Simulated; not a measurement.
Level of theory: DFT PBE, scalar-relativistic, plane waves, PAW. All cells share a 420 eV cutoff and Γ-centred k meshes spaced at most about 0.3 Å⁻¹ (about 0.25 or finer for metals, 2π included). No spin polarisation.

Each guess is relaxed in cell and atoms at zero pressure, on a coarse mesh first where it starts far from rest and then on a converged one. The steps can't lower the symmetry of the start, but it can rise. Energies are static (0 K, no zero-point motion).

Two unrelaxed guesses for Sc₂AlP₃:

A.

Space group P-4m2 (No. 115). a = 4.191 Å, b = 4.191 Å, c = 6.112 Å, α = 90.00°, β = 90.00°, γ = 90.00°
| atom | site | symmetry | x | y | z |
| --- | --- | --- | --- | --- | --- |
| Sc | 2g | 2mm. | 0.0000 | 0.5000 | 0.7302 |
| Al | 1a | -4m2 | 0.0000 | 0.0000 | 0.0000 |
| P | 2f | 2mm. | 0.5000 | 0.5000 | 0.8142 |
| P | 1c | -4m2 | 0.5000 | 0.5000 | 0.5000 |

B.

Space group R-3m:H (No. 166). a = 5.622 Å, b = 5.622 Å, c = 12.398 Å, α = 90.00°, β = 90.00°, γ = 120.00°
| atom | site | symmetry | x | y | z |
| --- | --- | --- | --- | --- | --- |
| Sc | 6c | 3m | 0.3333 | 0.6667 | 0.5387 |
| Al | 3b | -3m | 0.3333 | 0.6667 | 0.1667 |
| P | 9e | .2/m | 0.1667 | 0.3333 | 0.3333 |

Task: Do they relax into the same structure? If not, which is lower?

Result: No. A ends lower, by 12 meV/atom. A: P-4m2 at 17.9 Å³/atom → P-4m2 at 21.7 Å³/atom; B: R-3m at 18.9 Å³/atom → R-3m at 17.3 Å³/atom. Counting P atoms around Al and Sc (those within 1.25 times the shortest such distance or 1.15 times the sum of covalent radii; a plus sign parts nearer from farther groups; the shortest distance is added where it is long for a bond), the end of A has Sc 4, Al 8 from 2.9 Å and the end of B has Sc 3+6, Al 6. The end of A holds P–P pairs (shortest 2.12 Å); in the end of B the shortest P–P distance is 2.85 Å. End of A. Conventional cell: a = 3.832 Å, c = 8.884 Å. Sc is surrounded by 4 P at 2.55–2.56 Å and 2 Al at 3.36 Å; Al has 8 P at 2.91 Å, 4 Sc at 3.36 Å and 4 Al at 3.83 Å; around P on a site of symmetry 2mm lie 1 P at 2.12 Å, 2 Sc at 2.56 Å and 4 Al at 2.91 Å; 1 more site not described. End of B. Conventional cell: a = 5.697 Å, c = 11.101 Å. Sc has 3 P at 2.64 Å, 1 Sc at 3.28 Å, 6 P at 3.29 Å and 3 Al at 3.30 Å; Al has 6 P at 2.48 Å; P has 2 Al at 2.48 Å, 2 Sc at 2.64 Å and 4 P at 2.85 Å.

Ends held by symmetry can be saddle points. Neither end is the lowest form computed: that has space group Cmmm (No. 65) and lies 0.48 eV/atom below the better end. For metals, differences of a few meV/atom aren't resolved. Some structure types and database cells were kept out of the candidates from the start, so a known form may be missing.
